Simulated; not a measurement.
Method: DFT PBE, scalar-relativistic, plane waves, PAW. All cells share a 420 eV cutoff and Γ-centred k meshes spaced at most about 0.3 Å⁻¹ (2π included). No spin polarisation.

Temperature and zero-point effects are left out.

Two relaxed structures of Ca₂ZrSe₄:

A.

```xyz
7
Lattice="4.2591 -5.8546 0.0000 4.2591 5.8546 0.0000 0.0000 0.0000 4.0088" Properties=species:S:1:pos:R:3 pbc="T T T"
Ca    2.1296   -2.9273    2.0044
Ca    2.1296    2.9273    2.0044
Zr    0.0000    0.0000    0.0000
Se    4.2591   -3.1273    0.0000
Se    1.8742    0.0000    2.0044
Se    6.6441    0.0000    2.0044
Se    4.2591    3.1273    0.0000
```

B.

```xyz
7
Lattice="6.8205 0.0000 0.0000 0.0000 4.0738 0.0000 -2.0339 0.0000 6.7473" Properties=species:S:1:pos:R:3 pbc="T T T"
Ca    2.3933    0.0000    3.3737
Ca    3.4102    2.0369    0.0000
Zr    0.0000    0.0000    0.0000
Se    1.0056    2.0369    1.6216
Se    3.7810    2.0369    5.1257
Se    4.7206    0.0000    1.5844
Se    0.0661    0.0000    5.1629
```

**Question.** Which placement of the atoms is lower in energy, and by how much?

**Answer.** A is lower, by 125 meV/atom. The two share one framework of sites and differ in which element sits where. A has space group Cmmm (No. 65), 28.6 Å³/atom and a gap of 1.05 eV on its mesh; B has space group P2/m (No. 10), 26.8 Å³/atom and a gap of 0.08 eV. Counting Se atoms around Ca and Zr (those within 1.25 times the shortest such distance or 1.15 times the sum of covalent radii), A and B both have Ca 6, Zr 6. The lower one is the more open, so pressure narrows the difference. In A, around Ca lie 6 Se at 2.93–2.94 Å; Zr has 6 Se at 2.73–2.74 Å; Se on a site of symmetry m2m has 1 Zr at 2.73 Å and 4 Ca at 2.93 Å; 1 more site not described. In B, Ca on its first site is surrounded by 6 Se at 2.94–3.02 Å; Zr is surrounded by 2 Se at 2.63 Å and 4 Se at 2.79 Å; around Se on its first site lie 2 Zr at 2.79 Å and 3 Ca at 2.90–3.02 Å; 2 more sites not described. Both come from invented guesses.

Kohn–Sham gaps at this level usually fall short of measured ones. Cells relaxed within their symmetry can be saddle points.
